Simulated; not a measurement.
**Na2Se: a listed cell, distorted in several ways**

How do energy, forces, pressure and gap of Na2Se change under further strains and shifts, swapped elements, distortions that keep the symmetry? Each case is one self-consistent run.

Program: an electronic-structure code. Level of theory: DFT PBEsol, scalar-relativistic, plane waves, PAW. These are calculated values, not measurements.

1 further run of the same task is left out (set aside as unsound or not needed).

**1. The starting structure**

The structure is cubic, space group Fm-3m (No. 225). Conventional cell: a = 6.809 Å, b = 6.809 Å, c = 6.809 Å, α = 90.00°, β = 90.00°, γ = 90.00°. Around Na (site symmetry -43m) lie 4 Se at 2.95 Å. Se (site symmetry m-3m) is surrounded by 8 Na at 2.95 Å.

Coordinates:

```
Na Se
1.0
     0.00000    3.40450    3.40450
     3.40450    0.00000    3.40450
     3.40450    3.40450    0.00000
Na Se
2 1
Direct
  0.25000 0.25000 0.25000
  0.75000 0.75000 0.75000
  0.00000 0.00000 0.00000
```

The structure comes from the Crystallography Open Database.

**2. A change within a subgroup**

Against the listed cell: strain xx, yy, zz, yz, xz, xy = -0.3, -0.3, +2.7, -1.5, -1.5, +0.4 %; atoms moved by 0.15 Å root mean square, at most 0.16 Å.

input.yaml

```yaml
crystal:
  lattice:
    - [-0.03921984, 3.34226574, 3.44440074]
    - [3.34226574, -0.03921984, 3.44440074]
    - [3.40592989, 3.40592989, -0.10288399]
  atoms:
    - { symbol: Na, position: [0.2320115084, 0.2592508073, 0.2250216018] }
    - { symbol: Na, position: [0.7407491927, 0.7679884916, 0.7749783982] }
    - { symbol: Se, position: [0.0272392989, -0.0272392989, 0.0] }
basis:
  ecutwfc: 420
kpoints:
  mp_grid: { grid: [8, 8, 8] }
hamiltonian:
  xc: pbesol
scf:
  occupations: { method: gaussian, width: 0.02 }
output:
  forces: true
  stress: true
  eigenvalues: true
```

**3. A change within the space group**

input.yaml

```yaml
crystal:
  lattice:
    - [0.0, 3.275094955, 3.275094955]
    - [3.275094955, 0.0, 3.275094955]
    - [3.275094955, 3.275094955, 0.0]
  atoms:
    - { symbol: Na, position: [0.25, 0.25, 0.25] }
    - { symbol: Na, position: [0.75, 0.75, 0.75] }
    - { symbol: Se, position: [0.0, 0.0, 0.0] }
basis:
  ecutwfc: 420
kpoints:
  mp_grid: { grid: [8, 8, 8] }
hamiltonian:
  xc: pbesol
scf:
  occupations: { method: gaussian, width: 0.02 }
output:
  forces: true
  stress: true
  eigenvalues: true
```

**4. A change within the space group**

Changes to input.yaml since step 3:

```diff
@@ -2,5 +2,5 @@
   lattice:
-    - [0.0, 3.275094955, 3.275094955]
-    - [3.275094955, 0.0, 3.275094955]
-    - [3.275094955, 3.275094955, 0.0]
+    - [0.0, 3.39646538, 3.39646538]
+    - [3.39646538, 0.0, 3.39646538]
+    - [3.39646538, 3.39646538, 0.0]
   atoms:
@@ -21 +21,2 @@
   eigenvalues: true
+  populations: true
```

**5. Substitution of an element, cell strained: Na → Li, first probe**

input.yaml

```yaml
crystal:
  lattice:
    - [0.0, 3.2135992606, 3.2135992606]
    - [3.2135992606, 0.0, 3.2135992606]
    - [3.2135992606, 3.2135992606, 0.0]
  atoms:
    - { symbol: Li, position: [0.25, 0.25, 0.25] }
    - { symbol: Li, position: [0.75, 0.75, 0.75] }
    - { symbol: Se, position: [0.0, 0.0, 0.0] }
basis:
  ecutwfc: 420
kpoints:
  mp_grid: { grid: [6, 6, 6] }
hamiltonian:
  xc: pbesol
scf:
  occupations: { method: gaussian, width: 0.1 }
output:
  forces: true
  stress: true
  eigenvalues: true
```

**6. Substitution of an element, cell strained: Na → Li**

Changes to input.yaml since step 5:

```diff
@@ -12,3 +12,3 @@
 kpoints:
-  mp_grid: { grid: [6, 6, 6] }
+  mp_grid: { grid: [8, 8, 8] }
 hamiltonian:
@@ -16,3 +16,3 @@
 scf:
-  occupations: { method: gaussian, width: 0.1 }
+  occupations: { method: gaussian, width: 0.02 }
 output:
```

What does the calculation give? Wanted: for each run, case; energy; pressure; largest force.

The runs gave:

| step | case | energy (meV/atom) | pressure (GPa) | largest force (eV/Å) | gap on the mesh (eV) |
| --- | --- | --- | --- | --- | --- |
| 2 | a change within a subgroup | +0.0 | -0.1 | 0.46 | 1.86 |
| 3 | a change within the space group | -20.0 | 3.1 | 0.00 | 2.28 |
| 4 | a change within the space group | -41.8 | -0.2 | 0.00 | 1.97 |
| 6 | substitution of an element, cell strained: Na → Li | n/a | -5.2 | 0.00 | 2.49 |

Energies are counted from step 2, with the smearing taken to zero. Other atoms or functionals have another zero of energy (n/a). 

**Reading.** Among the distorted cells of the listed formula and level the largest force, 0.46 eV/Å, comes in step 2, shared by 2 atoms. Among the distorted cells of the listed formula and level the gap runs from 1.86 eV to 2.28 eV.

These are semilocal Kohn-Sham gaps, which aren't the measured quantity. Such gaps usually fall short of the measured ones.

Cost: 5 timed runs behind this (PBEsol single point; inputs of 3 atoms) needed 0.65 to 12 s of wall time each (median 1.2 s), on one thread (processor not recorded). The program was a development build.
